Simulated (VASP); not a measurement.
## VASP 6.6.1, r²SCAN single-point calculation, BaF2 (strained fluorite)

INCAR

```
IBRION = -1
LASPH = .TRUE.
ALGO = Normal
LREAL = .FALSE.
PREC = Accurate
NBANDS = 19
ENCUT = 520
NSW = 0
LCHARG = .FALSE.
ISMEAR = 0
ISIF = 2
METAGGA = R2SCAN
LWAVE = .FALSE.
EDIFF = 1E-7
NELM = 120
SIGMA = 0.01
```

KPOINTS

```
KPOINTS created by Atomic Simulation Environment
0
Gamma
8 8 8
0 0 0
```

KPOINTS_OPT

```
special points
7
Reciprocal
0.0000000000 0.0000000000 0.0000000000 1
0.5000000000 0.0000000000 0.5000000000 1
0.6250000000 0.2500000000 0.6250000000 1
0.3750000000 0.3750000000 0.7500000000 1
0.5000000000 0.5000000000 0.5000000000 1
0.5000000000 0.2500000000 0.7500000000 1
0.0000000000 0.2447920000 -0.2447920000 1
```

POSCAR

```
Ba F
 1.0000000000000000
     0.0000000000000000    2.9732772209000000    2.9732772209000000
     2.9732772209000000    0.0000000000000000    2.9732772209000000
     2.9732772209000000    2.9732772209000000    0.0000000000000000
 Ba  F
   1   2
Cartesian
  0.0000000000000000  0.0000000000000000  0.0000000000000000
  1.4866386104500000  1.4866386104500000  1.4866386104500000
  4.4599158313500000  4.4599158313500000  4.4599158313500000
```

VASP ran with the recommended PBE PAW datasets (24 valence electrons in the cell).

Command

```
mpirun -np 1 vasp_std
```

OSZICAR

```
N       E                     dE             d eps       ncg     rms          rms(c)
DAV:   1     0.112052198600E+03    0.11205E+03   -0.13773E+04  1110   0.123E+03
DAV:   2    -0.468554109569E+02   -0.15891E+03   -0.15306E+03  1354   0.275E+02
DAV:   3    -0.538839553375E+02   -0.70285E+01   -0.69995E+01  1517   0.569E+01
DAV:   4    -0.539562212759E+02   -0.72266E-01   -0.72169E-01  1309   0.570E+00
DAV:   5    -0.539577454958E+02   -0.15242E-02   -0.15241E-02  1335   0.599E-01    0.903E+00
DAV:   6    -0.447535054908E+02    0.92042E+01   -0.33981E+00  1239   0.175E+01    0.412E+00
DAV:   7    -0.447951523054E+02   -0.41647E-01   -0.12696E+00  1252   0.869E+00    0.270E+00
DAV:   8    -0.450307920322E+02   -0.23564E+00   -0.17085E+00  1126   0.105E+01    0.348E+00
DAV:   9    -0.448137818535E+02    0.21701E+00   -0.55908E-01  1141   0.594E+00    0.851E-01
DAV:  10    -0.448002480826E+02    0.13534E-01   -0.11076E-01  1212   0.260E+00    0.256E-01
DAV:  11    -0.448008065751E+02   -0.55849E-03   -0.36206E-03  1185   0.441E-01    0.199E-01
DAV:  12    -0.448005990682E+02    0.20751E-03   -0.46594E-04  1173   0.182E-01    0.115E-01
DAV:  13    -0.448004420159E+02    0.15705E-03   -0.68318E-04  1229   0.203E-01    0.273E-02
DAV:  14    -0.448004423445E+02   -0.32862E-06   -0.23932E-05  1245   0.378E-02    0.830E-03
DAV:  15    -0.448004422778E+02    0.66733E-07   -0.12985E-06  1245   0.854E-03    0.365E-03
DAV:  16    -0.448004421790E+02    0.98764E-07   -0.15698E-07   891   0.313E-03
   1 F= -.44800442E+02 E0= -.44800442E+02  d E =-.995224E-43
       N       E                     dE             ncg
DAV:   1     0.782492805942E+03   -0.57666E+04      266
DAV:   2    -0.268367441652E+03   -0.10509E+04      317
DAV:   3    -0.315778551965E+03   -0.47411E+02      358
DAV:   4    -0.316635314188E+03   -0.85676E+00      311
DAV:   5    -0.316648357314E+03   -0.13043E-01      358
DAV:   6    -0.316648557108E+03   -0.19979E-03      317
DAV:   7    -0.316648560639E+03   -0.35311E-05      344
DAV:   8    -0.316648560721E+03   -0.82399E-07      264
```

From OUTCAR

```
k-points           NKPTS =     29   k-points in BZ     NKDIM =     29   number of bands    NBANDS=     19

   NELECT =      24.0000    total number of electrons

   dimension x,y,z NGX =    32 NGY =   32 NGZ =   32
   dimension x,y,z NGXF=    64 NGYF=   64 NGZF=   64

  energy-cutoff  :      520.00
  volume of cell :       52.57
      direct lattice vectors                 reciprocal lattice vectors
     0.000000000  2.973277221  2.973277221    -0.168164609  0.168164609  0.168164609
     2.973277221  0.000000000  2.973277221     0.168164609 -0.168164609  0.168164609
     2.973277221  2.973277221  0.000000000     0.168164609  0.168164609 -0.168164609

 k-points in reciprocal lattice and weights: KPOINTS created by Atomic Simulation Env
   0.00000000  0.00000000  0.00000000       0.002
   0.12500000  0.00000000  0.00000000       0.016
   0.25000000  0.00000000  0.00000000       0.016
   0.37500000  0.00000000  0.00000000       0.016
   0.50000000  0.00000000  0.00000000       0.008
   0.12500000  0.12500000  0.00000000       0.012
   0.25000000  0.12500000  0.00000000       0.047
   0.37500000  0.12500000  0.00000000       0.047
   ...

 E-fermi :  -1.8987

 k-point     1 :       0.0000    0.0000    0.0000
  band No.  band energies     occupation
      1     -25.5502      2.00000
      2     -22.3474      2.00000
      3     -21.8593      2.00000
      4      -9.5399      2.00000
      5      -9.5399      2.00000
      6      -9.5399      2.00000
      7      -3.9415      2.00000
      8      -3.9415      2.00000
      9      -3.9415      2.00000
     10      -2.1798      2.00000
     11      -2.1798      2.00000
     12      -2.1798      2.00000
     13       5.8331      0.00000
     14       8.3219      0.00000
     15       8.3219      0.00000
     16      11.3111      0.00000
     17      11.3111      0.00000
     18      11.3111      0.00000
     19      15.0244      0.00000

 k-point     2 :       0.1250    0.0000    0.0000
  band No.  band energies     occupation
      1     -25.4851      2.00000
      2     -22.3687      2.00000
      3     -21.9406      2.00000
      4      -9.5895      2.00000
      5      -9.5826      2.00000
      6      -9.5825      2.00000
      7      -3.8556      2.00000
      8      -3.8556      2.00000
      9      -3.7131      2.00000
     10      -2.3016      2.00000
     11      -2.1955      2.00000
     12      -2.1954      2.00000
     13       6.2115      0.00000
     14       8.3100      0.00000
     15       8.3100      0.00000
     16      11.0879      0.00000
     17      11.3171      0.00000
     18      11.3171      0.00000
     19      14.3235      0.00000

 k-point     3 :       0.2500    0.0000    0.0000
  band No.  band energies     occupation
      1     -25.3128      2.00000
      2     -22.4389      2.00000
      3     -22.1315      2.00000
      4      -9.6908      2.00000
      5      -9.6807      2.00000
      6      -9.6807      2.00000
      7      -3.6679      2.00000
      8      -3.6679      2.00000
      9      -3.1738      2.00000
     10      -2.5440      2.00000
     11      -2.2123      2.00000
     12      -2.2123      2.00000
     13       7.0483      0.00000
     14       8.2986      0.00000
     15       8.2986      0.00000
     16      10.5368      0.00000
     17      11.3466      0.00000
     18      11.3466      0.00000
     19      13.3898      0.00000

 k-point     4 :       0.3750    0.0000    0.0000
  band No.  band energies     occupation
      1     -25.1107      2.00000
      2     -22.5865      2.00000
      3     -22.2760      2.00000
      4      -9.7729      2.00000
      5      -9.7729      2.00000
      6      -9.7714      2.00000
      7      -3.5162      2.00000
      8      -3.5162      2.00000
      9      -2.8032      2.00000
     10      -2.5680      2.00000
     11      -2.1901      2.00000
     12      -2.1901      2.00000
     13       7.8315      0.00000
     14       8.3083      0.00000
     15       8.3083      0.00000
     16       9.6286      0.00000
     17      11.4025      0.00000
     18      11.4026      0.00000
     19      13.6446      0.00000

 k-point     5 :       0.5000    0.0000    0.0000
  band No.  band energies     occupation
      1     -25.0143      2.00000
      2     -22.6819      2.00000
      3     -22.3136      2.00000
      4      -9.8096      2.00000
      5      -9.8095      2.00000
      6      -9.7999      2.00000
      7      -3.4665      2.00000
      8      -3.4664      2.00000
      9      -2.8448      2.00000
     10      -2.3695      2.00000
     11      -2.1666      2.00000
     12      -2.1666      2.00000
     13       8.3178      0.00000
     14       8.3178      0.00000
     15       8.5376      0.00000
     16       8.7077      0.00000
     17      11.4368      0.00000
     18      11.4368      0.00000
     19      14.3738      0.00000

 k-point     6 :       0.1250    0.1250    0.0000
  band No.  band energies     occupation
      1     -25.4630      2.00000
      2     -22.3734      2.00000
      3     -21.9700      2.00000
      4      -9.6486      2.00000
      5      -9.6486      2.00000
      6      -9.5010      2.00000
      7      -3.7739      2.00000
      8      -3.7739      2.00000
      9      -3.7325      2.00000
     10      -2.4744      2.00000
     11      -2.1389      2.00000
     12      -2.1389      2.00000
     13       6.3217      0.00000
     14       8.1249      0.00000
     15       8.5176      0.00000
     16      10.9085      0.00000
     17      11.3676      0.00000
     18      11.3676      0.00000
     19      15.0896      0.00000

 k-point     7 :       0.2500    0.1250    0.0000
  band No.  band energies     occupation
      1     -25.3246      2.00000
      2     -22.4186      2.00000
      3     -22.1343      2.00000
      4      -9.7610      2.00000
      5      -9.7608      2.00000
      6      -9.5163      2.00000
      7      -3.6184      2.00000
      8      -3.5800      2.00000
      9      -3.3072      2.00000
     10      -2.7419      2.00000
     11      -2.1492      2.00000
     12      -2.1201      2.00000
     13       6.8500      0.00000
     14       8.1617      0.00000
     15       8.6517      0.00000
     16      10.4427      0.00000
     17      11.4112      0.00000
     18      11.4327      0.00000
     19      14.0225      0.00000

 k-point     8 :       0.3750    0.1250    0.0000
  band No.  band energies     occupation
      1     -25.1267      2.00000
      2     -22.5317      2.00000
      3     -22.3087      2.00000
      4      -9.8506      2.00000
      5      -9.8476      2.00000
      6      -9.6119      2.00000
      7      -3.4272      2.00000
      8      -3.4094      2.00000
      9      -2.9534      2.00000
     10      -2.7349      2.00000
     11      -2.1751      2.00000
     12      -2.1237      2.00000
     13       7.1277      0.00000
     14       8.6159      0.00000
     15       8.6393      0.00000
     16       9.9332      0.00000
     17      11.4448      0.00000
     18      11.4963      0.00000
     19      13.6378      0.00000

 k-point     9 :       0.5000    0.1250    0.0000
  band No.  band energies     occupation
      1     -24.9853      2.00000
      2     -22.6656      2.00000
      3     -22.3715      2.00000
      4      -9.8709      2.00000
      5      -9.8694      2.00000
      6      -9.7246      2.00000
      7      -3.3415      2.00000
      8      -3.3185      2.00000
      9      -3.0006      2.00000
     10      -2.3969      2.00000
     11      -2.1656      2.00000
     12      -2.1497      2.00000
     13       7.2600      0.00000
     14       8.5016      0.00000
     15       8.8767      0.00000
     16       9.5945      0.00000
     17      11.4761      0.00000
     18      11.4796      0.00000
     19      14.2498      0.00000

 k-point    10 :      -0.3750    0.1250    0.0000
  band No.  band energies     occupation
      1     -25.0189      2.00000
      2     -22.6310      2.00000
      3     -22.3603      2.00000
      4      -9.8230      2.00000
      5      -9.8127      2.00000
      6      -9.7965      2.00000
      7      -3.3854      2.00000
      8      -3.3128      2.00000
      9      -2.9550      2.00000
     10      -2.4901      2.00000
     11      -2.2567      2.00000
     12      -2.0741      2.00000
     13       7.3332      0.00000
     14       8.3117      0.00000
     15       8.8312      0.00000
     16       9.7714      0.00000
     17      11.3787      0.00000
     18      11.5751      0.00000
     19      14.0501      0.00000

 ...

  Total        3.8747367      3.8747367      3.8747367      0.0000000      0.0000000      0.0000000
  in kB      118.0909377    118.0909377    118.0909377      0.0000000      0.0000000      0.0000000
  external PRESSURE =     118.0909377 kB  Pullay stress =       0.0000000 kB

 POSITION                                       TOTAL-FORCE (eV/Angst)
 -----------------------------------------------------------------------------------
      0.00000      0.00000      0.00000        -0.000000      0.000000      0.000000
      1.48664      1.48664      1.48664         0.000000     -0.000000     -0.000000
      4.45992      4.45992      4.45992         0.000000      0.000000      0.000000
 -----------------------------------------------------------------------------------
    total drift:                               -0.000000     -0.000000      0.000000

  FREE ENERGIE OF THE ION-ELECTRON SYSTEM (eV)
  ---------------------------------------------------
  free  energy   TOTEN  =       -44.8004421790 eV

  energy  without entropy=      -44.8004421790  energy(sigma->0) =      -44.80044218
```

* gap between bands v and c: 7.83 eV
* least direct gap: 8.01 eV
* pressure: 11.8 GPa

Band v is the last that the valence electrons fill when counted band by band, and c is the next.

The run took about 66 s on one core of a shared host (Intel Xeon Platinum 8488C) and held 0.2 GiB at most.
